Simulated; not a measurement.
**Notes on SrSO$_{2}$F**

```
O Sr F S
1.0
     6.89198    0.00000    0.00000
     0.00000    5.60604    0.00000
    -1.40424    0.00000    4.39214
O Sr F S
4 2 2 2
Cartesian
  4.2826 0.2035 1.4595
  1.2051 3.0065 2.9326
  1.2051 5.4025 2.9326
  4.2826 2.5995 1.4595
  1.7815 1.4015 0.6663
  3.7062 4.2045 3.7258
  4.9768 1.4015 3.4338
  0.5110 4.2045 0.9584
  5.1091 1.4015 1.8645
  0.3787 4.2045 2.5277
```

Method: PBE, no spin polarisation; PAW, plane waves to 420 eV, 4×5×6 Γ-centred mesh, fermi-dirac occupations (width 0.1 eV), atoms fixed.

(1) Is it stable against the elements?

(2) Is the cell too large or too small?

(3) Is there a gap?

(4) Where is the largest force?

Origin: a known structure type with other elements, at an estimated volume, so it need not be a known compound. Caveats: many states at the Fermi level without spin polarisation, so a magnetic state may lie lower; atoms or cell far from equilibrium.

Answers

(1) -1.49 eV an atom against the elements' usual phases (free molecules for gases, crystals otherwise, with no correction for O₂ or N₂), so it is bound against them; other compounds may still compete. Relaxing would lower it.

(2) The pressure is 8.3 GPa (compression positive), so with the atoms held at these fractions the cell would first expand; the forces are large, so a full relaxation may end otherwise. The principal stresses 3.4, 4.9, 16.8 GPa differ, so its shape would change too.

(3) It is a metal, with about 4.5 states/eV a cell as the mean within 0.25 eV of the Fermi level.

(4) The largest is on S9 (and as large on other atoms): 8.40 eV/Å, components (4.99, 0.00, -6.76). It makes 96° with the line to a nearest neighbour, O1 at 1.51 Å.

The run behind this (10 atoms in its input) took 2 min of wall time on one thread (processor not recorded). The program was a development build.
